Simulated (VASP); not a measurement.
# KCl (Fm-3m) in VASP: further runs

Runs on KCl. Level: LDA. Tasks: single point.

Everything below comes from runs of VASP 6.6.1. Logs are shortened: lines on timing, memory, paths and dates and some standing lists are left out, and cuts for length are marked.

**What was measured.**

From a printed reference work, monograph, for a bulk crystal of KCl: band gap 8.68 eV.

The results are compared with them further down.

## Step 1: The cell of the first run

Symmetry: Fm-3m, No. 225, cubic system. Conventional cell: a = 6.078 Å, b = 6.078 Å, c = 6.078 Å, α = 90.00°, β = 90.00°, γ = 90.00°. Within 4.0 Å of K (site symmetry m-3m) lie 6 Cl at 3.04 Å. Within 4.0 Å of Cl (site symmetry m-3m) lie 6 K at 3.04 Å.

## Step 2: Single point, LDA

INCAR

```
PREC = Accurate
ENCUT = 500
EDIFF = 1E-6
ISMEAR = 0
SIGMA = 0.02
LREAL = False
LASPH = True
NELM = 120
ALGO = Normal
ISIF = 2
LWAVE = False
LCHARG = False
GGA = CA
NBANDS = 15
GGA_COMPAT = False
```

KPOINTS

```
regular mesh
0
Gamma
  6 6 6
```

POSCAR

```
KCl
1.0
    0.0000000000      3.0390613769      3.0390613769
    3.0390613769      0.0000000000      3.0390613769
    3.0390613769      3.0390613769      0.0000000000
K Cl
1 1
Direct
    0.0000000000      0.0000000000      0.0000000000
    0.5000000000      0.5000000000      0.5000000000
```

Potentials or basis: VASP PAW LDA potentials, release 64 (K_sv, Cl).

Launch:

```bash
cat potpaw_LDA.64/K_sv/POTCAR potpaw_LDA.64/Cl/POTCAR > POTCAR
mpirun -np 1 vasp_std > vasp.out
```

OUTCAR:

```text
PREC = Accurate
   ENCUT = 500
   EDIFF = 1E-6
   ISMEAR = 0
   LREAL = False
   LASPH = True
   NELM = 120
   ISIF = 2
   GGA = CA

 ion  position               nearest neighbor table
   1  0.000  0.000  0.000-   2 3.04   2 3.04   2 3.04   2 3.04   2 3.04   2 3.04
   2  0.500  0.500  0.500-   1 3.04   1 3.04   1 3.04   1 3.04   1 3.04   1 3.04

  LATTYP: Found a face centered cubic cell.
 ALAT       =     6.0781227538

  Lattice vectors:

 A1 = (   0.0000000000,   3.0390613769,   3.0390613769)
 A2 = (   3.0390613769,   0.0000000000,   3.0390613769)
 A3 = (   3.0390613769,   3.0390613769,   0.0000000000)

Analysis of symmetry for initial positions (statically):
=====================================================================
 Subroutine PRICEL returns:
 Original cell was already a primitive cell.

 Routine SETGRP: Setting up the symmetry group for a
 face centered cubic supercell.

 Subroutine GETGRP returns: Found 48 space group operations
 (whereof 48 operations were pure point group operations)
 out of a pool of 48 trial point group operations.

The static configuration has the point symmetry O_h .

Analysis of symmetry for dynamics (positions and initial velocities):
=====================================================================
 Subroutine PRICEL returns:
 Original cell was already a primitive cell.

 Routine SETGRP: Setting up the symmetry group for a
 face centered cubic supercell.

 Subroutine GETGRP returns: Found 48 space group operations
 (whereof 48 operations were pure point group operations)
 out of a pool of 48 trial point group operations.

The dynamic configuration has the point symmetry O_h .

 Subroutine INISYM returns: Found 48 space group operations
 (whereof 48 operations are pure point group operations),
 and found     1 'primitive' translations

----------------------------------------------------------------------------------------

                                     Primitive cell

  volume of cell :      56.1369

  direct lattice vectors                    reciprocal lattice vectors
     0.000000000  3.039061377  3.039061377    -0.164524482  0.164524482  0.164524482
     3.039061377  0.000000000  3.039061377     0.164524482 -0.164524482  0.164524482
     3.039061377  3.039061377  0.000000000     0.164524482  0.164524482 -0.164524482

  length of vectors
     4.297881816  4.297881816  4.297881816     0.284964763  0.284964763  0.284964763

  position of ions in fractional coordinates (direct lattice)
     0.000000000  0.000000000  0.000000000
     0.500000000  0.500000000  0.500000000

  ion indices of the primitive-cell ions
   primitive index   ion index
                 1           1
                 2           2

----------------------------------------------------------------------------------------

 KPOINTS: regular mesh

Automatic generation of k-mesh.
 Grid dimensions read from file:
 generate k-points for:    6    6    6

 Generating k-lattice:

  Cartesian coordinates                     Fractional coordinates (reciprocal lattice)
    -0.027420747  0.027420747  0.027420747     0.166666667  0.000000000  0.000000000
     0.027420747 -0.027420747  0.027420747     0.000000000  0.166666667  0.000000000
     0.027420747  0.027420747 -0.027420747     0.000000000  0.000000000  0.166666667

  Length of vectors
     0.047494127  0.047494127  0.047494127

  Shift w.r.t. Gamma in fractional coordinates (k-lattice)
     0.000000000  0.000000000  0.000000000

 Subroutine IBZKPT returns following result:
 ===========================================

 Found     16 irreducible k-points:

 Following reciprocal coordinates:
            Coordinates               Weight
  0.000000  0.000000  0.000000      1.000000
  0.166667  0.000000  0.000000      8.000000
  0.333333  0.000000  0.000000      8.000000
  0.500000  0.000000  0.000000      4.000000
  0.166667  0.166667  0.000000      6.000000
  0.333333  0.166667  0.000000     24.000000
[... 8 lines left out ...]
 -0.333333  0.333333  0.166667     24.000000
 -0.333333  0.500000  0.166667     12.000000
   k-points           NKPTS =     16   k-points in BZ     NKDIM =     16   number of bands    NBANDS=     15
   number of dos      NEDOS =    301   number of ions     NIONS =      2
   total plane-waves  NPLWV =  32768
   dimension x,y,z NGX =    32 NGY =   32 NGZ =   32
   dimension x,y,z NGXF=    64 NGYF=   64 NGZF=   64
   ions per type =               1   1
   NGX,Y,Z   is equivalent  to a cutoff of  12.38, 12.38, 12.38 a.u.
   NGXF,Y,Z  is equivalent  to a cutoff of  24.76, 24.76, 24.76 a.u.
 SYSTEM =  unknown system
   PREC   = accura    normal or accurate (medium, high low for compatibility)
   ISTART =      0    job   : 0-new  1-cont  2-samecut
   ICHARG =      2    charge: 1-file 2-atom 10-const
   ISPIN  =      1    spin polarized calculation?
   LNONCOLLINEAR =      F non collinear calculations
   LSORBIT =      F    spin-orbit coupling
   LASPH  =      T    aspherical Exc in radial PAW
   ENCUT  =  500.0 eV  36.75 Ry    6.06 a.u.   7.84  7.84  7.84*2*pi/ulx,y,z
   NELM   =    120;   NELMIN=  2; NELMDL= -5     # of ELM steps
   EDIFF  = 0.1E-05   stopping-criterion for ELM
   LREAL  =      F    real-space projection
   EDIFFG = 0.1E-04   stopping-criterion for IOM
   NSW    =      0    number of steps for IOM
   IBRION =     -1    ionic relax: 0-MD 1-quasi-New 2-CG
   NFREE  =      0    steps in history (QN), initial steepest desc. (CG)
   ISIF   =      2    stress and relaxation
   ISYM   =      2    0-nonsym 1-usesym 2-fastsym
   POTIM  = 0.5000    time-step for ionic-motion
   TEBEG  =    0.0;   TEEND  =   0.0 temperature during run
   PSTRESS=    0.0 pullay stress
   NELECT =      16.0000    total number of electrons
   NUPDOWN=      -1.0000    fix difference up-down
   EMIN   =  10.00;   EMAX   =-10.00  energy-range for DOS
   EFERMI =   0.00;   METHOD = LEGACY
   ISMEAR =     0;   SIGMA  =   0.02  broadening in eV -4-tet -1-fermi 0-gaus
   EFERMI_NEDOS =   21; number of points for ismear=-14 and -15
   IALGO  =     38    algorithm
   IMIX   =      4    mixing-type and parameters
     AMIX     =   0.40;   BMIX     =  1.00
     AMIX_MAG =   1.60;   BMIX_MAG =  1.00
  volume/ion in A,a.u.               =      28.07       189.42
  Fermi-wavevector in a.u.,A,eV,Ry     =   1.077371  2.035936 15.792672  1.160729
  Thomas-Fermi vector in A             =   2.213281
   LORBIT       =      0    0 simple, 1 ext, 2 COOP (PROOUT), +10 PAW based schemes
   GGA     = CA    functional components
   LHFCALC =     F    Hartree Fock is set to
   AEXX    =    0.0000 exact exchange contribution
   IVDW    =     0    specifies the selected vdW correction
   LEPSILON=     F    determine dielectric tensor
   LRPA    =     F    only Hartree local field effects (RPA)
 non-spin polarized calculation
 Gauss-broadening in eV      SIGMA  =   0.02
  energy-cutoff  :      500.00
  volume of cell :       56.14
 maximum number of plane-waves:      1458
   NGX = 15   NGY = 15   NGZ = 15

 number of electron      16.0000000 magnetization

 Free energy of the ion-electron system (eV)
  ---------------------------------------------------
  ext. energy  EPLUGINS =         0.00000000
  ---------------------------------------------------
  free energy    TOTEN  =        -7.40764368 eV

  energy without entropy =       -7.40764368  energy(sigma->0) =       -7.40764368

 E-fermi :  -1.4763     XC(G=0):  -8.5491

 val. band max:       -1.6266929904   @ k =   0.0000   0.0000   0.0000
 cond. band min:       3.4852909828   @ k =   0.0000   0.0000   0.0000
 fundamental gap:      5.1119839731
 Fermi energy:        -1.4763180049

 k-point     1 :       0.0000    0.0000    0.0000
  band No.  band energies     occupation
      1     -28.2320      2.00000
      2     -13.7854      2.00000
      3     -11.9318      2.00000
      4     -11.9318      2.00000
      5     -11.9318      2.00000
      6      -1.6267      2.00000
      7      -1.6267      2.00000
      8      -1.6267      2.00000
      9       3.4853      0.00000
     10       6.4835      0.00000
     11       6.4835      0.00000
     12       6.4835      0.00000
     13       7.4841      0.00000
     14       7.4841      0.00000
     15      11.1858      0.00000

 k-point     2 :       0.1667    0.0000    0.0000
  band No.  band energies     occupation
      1     -28.2269      2.00000
      2     -13.8548      2.00000
      3     -11.9352      2.00000
      4     -11.9352      2.00000
      5     -11.8444      2.00000
      6      -2.0338      2.00000
      7      -1.7458      2.00000
      8      -1.7458      2.00000
      9       4.2036      0.00000
     10       6.3097      0.00000
     11       6.8715      0.00000
     12       6.8715      0.00000
     13       7.9323      0.00000
     14       7.9323      0.00000
     15      12.2939      0.00000

 k-point     3 :       0.3333    0.0000    0.0000
  band No.  band energies     occupation
      1     -28.2167      2.00000
      2     -13.9787      2.00000
      3     -11.9418      2.00000
      4     -11.9418      2.00000
      5     -11.6828      2.00000
      6      -2.6851      2.00000
      7      -1.9673      2.00000
      8      -1.9673      2.00000
      9       5.4241      0.00000
     10       6.5417      0.00000
     11       7.9304      0.00000
     12       7.9304      0.00000
     13       9.0508      0.00000
     14       9.0508      0.00000
     15      11.6314      0.00000

 k-point     4 :       0.5000    0.0000    0.0000
  band No.  band energies     occupation
      1     -28.2116      2.00000
      2     -14.0350      2.00000
      3     -11.9450      2.00000
      4     -11.9450      2.00000
      5     -11.6069      2.00000
      6      -2.9625      2.00000
      7      -2.0711      2.00000
      8      -2.0711      2.00000
      9       5.8559      0.00000
     10       7.0285      0.00000
     11       8.9777      0.00000
     12       8.9777      0.00000
     13       9.8660      0.00000
     14       9.8660      0.00000
     15      10.7675      0.00000
[... 163 lines left out ...]
 k-point    14 :       0.5000    0.3333    0.1667
  band No.  band energies     occupation
      1     -28.2104      2.00000
      2     -13.8703      2.00000
      3     -12.0324      2.00000
      4     -11.9891      2.00000
      5     -11.7902      2.00000
      6      -2.5711      2.00000
      7      -2.0390      2.00000
      8      -1.9880      2.00000
      9       5.5652      0.00000
     10       6.2778      0.00000
     11       8.3030      0.00000
     12       8.9754      0.00000
     13       9.1999      0.00000
     14       9.5377      0.00000
     15      10.5197      0.00000

 k-point    15 :      -0.3333    0.3333    0.1667
  band No.  band energies     occupation
      1     -28.2071      2.00000
      2     -13.8526      2.00000
      3     -12.0581      2.00000
      4     -12.0288      2.00000
      5     -11.7789      2.00000
      6      -2.5156      2.00000
      7      -2.1589      2.00000
      8      -2.0788      2.00000
      9       6.1488      0.00000
     10       6.4044      0.00000
     11       8.2887      0.00000
     12       8.5486      0.00000
     13       9.7271      0.00000
     14      10.5162      0.00000
     15      10.5235      0.00000

 k-point    16 :      -0.3333    0.5000    0.1667
  band No.  band energies     occupation
      1     -28.2057      2.00000
      2     -13.7504      2.00000
      3     -12.1308      2.00000
      4     -12.0587      2.00000
      5     -11.8606      2.00000
      6      -2.2967      2.00000
      7      -2.1675      2.00000
      8      -2.0495      2.00000
      9       5.2736      0.00000
     10       7.2458      0.00000
     11       7.6101      0.00000
     12       8.7247      0.00000
     13       9.4774      0.00000
     14      10.3102      0.00000
     15      10.9987      0.00000

------------------------ aborting loop because EDIFF is reached ----------------------------------------

  FORCE on cell =-STRESS in cart. coord.  units (eV):
  Direction    XX          YY          ZZ          XY          YZ          ZX
  --------------------------------------------------------------------------------------
  -------------------------------------------------------------------------------------
  Total        0.0227630      0.0227630      0.0227630     -0.0000000     -0.0000000     -0.0000000
  in kB        0.6496678      0.6496678      0.6496678     -0.0000000     -0.0000000     -0.0000000
  external PRESSURE =       0.6496678 kB  Pullay stress =       0.0000000 kB

 VOLUME and BASIS-vectors are now :
 -----------------------------------------------------------------------------
  energy-cutoff  :      500.00
  volume of cell :       56.14
      direct lattice vectors                 reciprocal lattice vectors
     0.000000000  3.039061377  3.039061377    -0.164524482  0.164524482  0.164524482
     3.039061377  0.000000000  3.039061377     0.164524482 -0.164524482  0.164524482
     3.039061377  3.039061377  0.000000000     0.164524482  0.164524482 -0.164524482

 POSITION                                       TOTAL-FORCE (eV/Angst)
 -----------------------------------------------------------------------------------
      0.00000      0.00000      0.00000        -0.000000     -0.000000     -0.000000
      3.03906      3.03906      3.03906         0.000000      0.000000      0.000000
 -----------------------------------------------------------------------------------
    total drift:                                0.000000     -0.000000     -0.000000

  FREE ENERGIE OF THE ION-ELECTRON SYSTEM (eV)
  ---------------------------------------------------
  free  energy   TOTEN  =        -7.4076436832 eV

  energy  without entropy=       -7.4076436832  energy(sigma->0) =       -7.40764368
```

Wall time 8.9 s (1 thread of AMD EPYC 7R13, shared host); peak memory 0.15 GiB.

Results:

```yaml
Free_energy: -7.4076 eV
Pressure: 0.1 GPa
Band_gap_on_the_k_mesh: 5.11 eV
```

## Step 3: Single point, LDA

This run uses another cell than the first one, of 30.78 Å³/atom.

INCAR

```
SYSTEM = KCl
ALGO = Normal
EDIFF = 1E-6
ENCUT = 500
GGA = CA
GGA_COMPAT = .FALSE.
ISIF = 2
ISMEAR = 0
LASPH = .TRUE.
LCHARG = .FALSE.
LREAL = .FALSE.
LWAVE = .FALSE.
NBANDS = 15
NELM = 120
PREC = Accurate
SIGMA = 0.1
```

KPOINTS

```
k-points
0
G
  6 6 6
  0 0 0
```

POSCAR

```
KCl
1.0
    0.0000000000      3.1341000000      3.1341000000
    3.1341000000      0.0000000000      3.1341000000
    3.1341000000      3.1341000000      0.0000000000
K Cl
1 1
Direct
    0.0000000000      0.0000000000      0.0000000000
    0.5000000000      0.5000000000      0.5000000000
```

Potentials or basis: VASP PAW LDA potentials, release 64 (K_sv, Cl).

Launch:

```bash
cat potpaw_LDA.64/K_sv/POTCAR potpaw_LDA.64/Cl/POTCAR > POTCAR
mpirun -np 1 vasp_std > vasp.out
```

Run time: 9.8 s. Hardware: 1 thread of AMD EPYC 7R13, shared host; peak memory 0.15 GiB.

It converged, with:

```yaml
Free_energy: -7.3778 eV
Pressure: -1.8 GPa
Band_gap_on_the_k_mesh: 4.79 eV
```

Levels at points of the mesh, in eV from the valence-band top:
| k point | band 6 | band 7 | band 8 | band 9 | band 10 | band 11 |
| --- | --- | --- | --- | --- | --- | --- |
| (0.00, 0.00, 0.00) | 0.00 | 0.00 | 0.00 | 4.79 | 8.09 | 8.09 |
| (0.50, 0.00, 0.00) | -1.15 | -0.36 | -0.36 | 7.22 | 8.30 | 10.31 |
| (0.50, 0.50, 0.00) | -0.71 | -0.24 | -0.24 | 6.16 | 8.03 | 9.72 |

## Step 4: How close it comes

Step 2. Against the measured gap of KCl, 8.68 eV (a printed reference work, monograph), the calculated 5.11 eV is off by -3.57 eV. The value is that of LDA, without temperature or zero-point motion. Semilocal functionals fall short of measured gaps as a rule.
